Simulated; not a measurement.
# LuTe (rocksalt): a single-point run

Aim: a sound single-point run of LuTe (rocksalt). The structure is shown as the input types it.

Method: DFT PBE, spin-orbit coupling, plane waves, PAW.

1 further run of the same task is left out (it didn't finish).

## 1. The system as given

It takes space group Fm-3m (No. 225, cubic). The conventional cell has a = 6.042 Å, b = 6.042 Å, c = 6.042 Å, α = 90.00°, β = 90.00°, γ = 90.00°. Lu (site symmetry m-3m) is surrounded by 6 Te at 3.02 Å. Te (site symmetry m-3m) has 6 Lu at 3.02 Å as nearest neighbours.

As a file:

```
CELL_PARAMETERS angstrom
0.00000 3.02123 3.02123
3.02123 0.00000 3.02123
3.02123 3.02123 0.00000
ATOMIC_POSITIONS crystal
Lu 0.50000 0.50000 0.50000
Te 0.00000 0.00000 0.00000
```

## 2. The calculation

Contents of input.yaml:

```yaml
crystal:
  lattice:
    - [0.0, 3.0212322269, 3.0212322269]
    - [3.0212322269, 0.0, 3.0212322269]
    - [3.0212322269, 3.0212322269, 0.0]
  atoms:
    - { symbol: Lu, position: [0.5, 0.5, 0.5] }
    - { symbol: Te, position: [0.0, 0.0, 0.0] }
basis:
  ecutwfc: 420
  ecutrho_ratio: 4
kpoints:
  mp_grid: { grid: [10, 10, 10] }
hamiltonian:
  xc: pbe
scf:
  occupations: { method: gaussian, width: 1.0 }
  max_iter: 75
output:
  forces: true
  stress: true
magnetization:
  noncollinear: true
  spin_orbit: true
```

Started as:

```bash
$ dft run input.yaml --threads 4 --pin off --max-ram 8192MiB --backend cpu --events-out ev --progress --plain --runs-dir out
```

What happens when this is run?

This run ends as converged. Convergence says nothing about whether the input makes sense.

In the input, scf.occupations.width is 1.0. Occupations are smeared over electronvolts, wider than many features of the bands.

Run again and compare: set scf.occupations.width to 0.05.

Timing: of two timed runs behind this (inputs of 2 atoms), the shorter took 5.6 s of wall time and the longer 7.3 s, on 4 threads of Arm Neoverse V2. Of these: PBE single point with spin-orbit coupling, 7.3 s. The hosts were shared, and the program was a development build.
